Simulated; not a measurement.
**Two states of EuAg2**

```
Ag Eu
1.0
    -2.34066    3.78141    4.11813
     4.85024    0.11925   -0.01104
     2.52854    3.87507   -4.09465
Ag Eu
4 2
Direct
  0.88322 0.32517 0.24240
  0.26110 0.33592 0.59229
  0.10385 0.64851 0.77283
  0.74289 0.66395 0.37735
  0.31326 0.03966 0.21769
  0.70468 0.93839 0.81250
```

Method: PBE, with U = 4.05 eV and J = 0.76 eV on Eu f (all-electron-ortho-atomic projectors); PAW, plane waves to 420 eV, 3×4×3 (shifted by 0.5, 0, 0.5 steps) mesh, methfessel-paxton occupations (width 0.0641 eV), atoms fixed.

State A: Eu5 up, Eu6 down (collinear spin). State B: Eu5 up, Eu6 up (collinear spin).

Question: Which state is lower, and how do they differ?

Answer: State B is lower by 1.9 meV an atom at zero smearing. So small a gap isn't resolved on this mesh where a state is a metal.

```json
{"state": "A", "free energy (meV/atom)": "1.9", "largest moment in a small sphere (μB)": "6.89", "net moment (μB/cell)": "0.00", "gap on mesh (eV)": "metal", "pressure (GPa)": "1.2", "largest force (eV/Å)": "1.20"}
{"state": "B", "free energy (meV/atom)": "0.0", "largest moment in a small sphere (μB)": "6.89", "net moment (μB/cell)": "14.23", "gap on mesh (eV)": "metal", "pressure (GPa)": "1.2", "largest force (eV/Å)": "1.21"}
```

Origin: a strained cell with displaced atoms, so it need not be a known compound. Caveats: the k mesh is coarse if the cell is a metal.

Time and hardware: of two timed runs behind this (inputs of 6 atoms), the shorter took 73 s of wall time and the longer 82 s, on one thread (processor not recorded). The program was a development build.
